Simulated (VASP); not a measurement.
A run of VASP 6.6.1 is set up as follows.

The input INCAR:

```
SYSTEM = InGaAs2
  PREC = Accurate
  ENCUT = 520
  EDIFF = 1E-7
  ISMEAR = 0
  SIGMA = 0.02
  LREAL = .FALSE.
  LASPH = .TRUE.
  NELM = 80
  ALGO = Normal
  ISIF = 2
  LWAVE = .FALSE.
  LCHARG = .FALSE.
  GGA = PS
  KPAR = 8
```

File KPOINTS:

```
regular mesh
0
G
  5 5 4
  0 0 0
```

The input POSCAR:

```
InGaAs2
1.0
   -2.9643263600     -5.9286527100     -2.9643263600
   -5.9286527100      2.9643263600      2.9643263600
    0.0000000000      5.9286527100     -5.9286527100
Ga In As
4 4 8
Direct
    0.6250000000      0.4375000000      0.6562500000
    0.1250000000      0.1875000000      0.7812500000
    0.6250000000      0.4375000000      0.1562500000
    0.1250000000      0.1875000000      0.2812500000
    0.6250000000      0.9375000000      0.9062500000
    0.6250000000      0.9375000000      0.4062500000
    0.1250000000      0.6875000000      0.5312500000
    0.1250000000      0.6875000000      0.0312500000
    0.5000000000      0.2500000000      0.8750000000
    0.5000000000      0.2500000000      0.3750000000
    0.0000000000      0.0000000000      0.5000000000
    0.0000000000      0.0000000000      0.0000000000
    0.5000000000      0.7500000000      0.6250000000
    0.0000000000      0.5000000000      0.7500000000
    0.5000000000      0.7500000000      0.1250000000
    0.0000000000      0.5000000000      0.2500000000
```

The input KPOINTS_OPT:

```
path XGY,LGZ,NGM,RG
20
line-mode
reciprocal
 0.0000000000  0.0000000000 -0.5000000000  X
 0.0000000000  0.0000000000  0.0000000000  G

 0.0000000000  0.0000000000  0.0000000000  G
 0.0000000000  0.5000000000  0.0000000000  Y

 0.0000000000  0.5000000000 -0.5000000000  L
 0.0000000000  0.0000000000  0.0000000000  G

 0.0000000000  0.0000000000  0.0000000000  G
 0.5000000000 -0.5000000000  0.0000000000  Z

 0.5000000000 -0.5000000000 -0.5000000000  N
 0.0000000000  0.0000000000  0.0000000000  G

 0.0000000000  0.0000000000  0.0000000000  G
 0.5000000000  0.0000000000  0.0000000000  M

 0.5000000000  0.0000000000 -0.5000000000  R
 0.0000000000  0.0000000000  0.0000000000  G
```

Potentials or basis: VASP PAW PBE potentials, release 64 (Ga_d, In_d, As).

Command:

```console
$ cat potpaw_PBE.64/Ga_d/POTCAR potpaw_PBE.64/In_d/POTCAR potpaw_PBE.64/As/POTCAR > POTCAR
$ mpirun -np 8 vasp_std > vasp.out
```

(1) What does it give for the largest force?

(2) Estimate the pressure.

(3) Predict the band gap along the path.

Results:

(1) 1.259 eV/Å.

(2) -0.7 GPa.

(3) none (metal or under the smearing width).

Caveat: the PAW data sets were made with another functional, which shifts forces and pressure a little; spin-orbit coupling is left out, which moves the levels of the heavy elements.

The PBEsol band structure behind this (16 atoms in its input) needed 12 min of wall time on 8 MPI ranks of Intel Xeon 6975P-C (Granite Rapids). The host was shared with other jobs, which can slow a run.
